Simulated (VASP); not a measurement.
# SiH₂O₂: constrained RPA: how the levels kept from screening move one pair's Coulomb integrals

SiH₂O₂, molecule in box, 5 atoms in the cell. PBE, constrained RPA for the effective Coulomb interaction; PAW potentials O_GW, Si_GW, H_GW (PBE set).

Room added around the molecule (Å): 8; Target states: HOMO and LUMO; Empty bands asked for: 302; Cutoff of the response function (eV): 80.

## Input

INCAR.step1:
```
ENCUT = 420 ; PREC = Accurate
ISMEAR = -1 ; SIGMA = 0.02
LASPH = T ; EDIFF = 1E-7
GGA = PE ; ALGO = Normal
NELM = 150 ; LWAVE = T
LCHARG = F
```

INCAR.step2, as INCAR.step1 but for:
```
- NELM = 150
+ NELM = 40
+ NELMIN = 12
+ NBANDS = 311
+ LOPTICS = T
```

INCAR.step3:
```
ENCUT = 420 ; PREC = Accurate
ISMEAR = -1 ; SIGMA = 0.02
LASPH = T ; GGA = PE
ALGO = CRPA ; NBANDS = 312
ENCUTGW = 80 ; PRECFOCK = Fast
LOCALIZED_BASIS = BLOCH ; LWAVE = F
LCHARG = F ; NTARGET_STATES = 9 10
```

INCAR.step4, as INCAR.step3 but for:
```
+ NCRPA_BANDS = 9 10
```

INCAR.step5 to INCAR.step6 change the same tag again: NCRPA_BANDS = 8 9 10 11, 7 8 9 10 11 12.

KPOINTS:
```
k-points
0
Gamma
  1 1 1
```

POSCAR:
```
SiH2O2
1.0
   11.3400000000      0.0000000000      0.0000000000
    0.0000000000      9.4400000000      0.0000000000
    0.0000000000      0.0000000000      9.4000000000
O Si H
2 1 2
Direct
    0.3525441000      0.4963559400      0.4850212800
    0.5711684300      0.5274046600      0.5215744600
    0.4611155200      0.4237182200      0.5746702100
    0.3711772500      0.5762817800      0.4253297900
    0.6474559000      0.5061546600      0.5603829800
```

Commands (each step's output is kept before the next begins):
```
cat potpaw_PBE.64/O_GW/POTCAR potpaw_PBE.64/Si_GW/POTCAR potpaw_PBE.64/H_GW/POTCAR > POTCAR
cp INCAR.step1 INCAR
mpirun -np 4 vasp_std > vasp.out
cp INCAR.step2 INCAR
mpirun -np 4 vasp_std > vasp.out
cp INCAR.step3 INCAR
mpirun -np 4 vasp_std > vasp.out
rm WFULL*.tmp
cp INCAR.step4 INCAR
mpirun -np 4 vasp_std > vasp.out
rm WFULL*.tmp
cp INCAR.step5 INCAR
mpirun -np 4 vasp_std > vasp.out
rm WFULL*.tmp
cp INCAR.step6 INCAR
mpirun -np 4 vasp_std > vasp.out
```

## Result

- Smallest screened Coulomb mean in the table (eV): 7.40
- Largest (eV): 7.68

The same integrals with different levels kept from screening:

| Transitions left out of the screening | Number of target states | Screened Coulomb mean (eV) | Screened exchange between states (eV) | Bare exchange between states (eV) |
|---|---|---|---|---|
| nothing | 2 | 7.40 | 0.49 | 1.36 |
| HOMO and LUMO (bands 9 to 10) | 2 | 7.42 | 0.87 | 1.36 |
| HOMO-1 to LUMO+1 (bands 8 to 11) | 2 | 7.60 | 0.87 | 1.36 |
| HOMO-2 to LUMO+2 (bands 7 to 12) | 2 | 7.68 | 0.88 | 1.36 |

Target levels:

| Band | Energy (eV) | Occupation |
|---|---|---|
| 9 | -5.72 | 1.00 |
| 10 | -1.71 | 0.00 |

VASP 6.6.1 took 109 s on 4 cores (Intel Xeon Platinum 8488C (Sapphire Rapids)), a shared host.
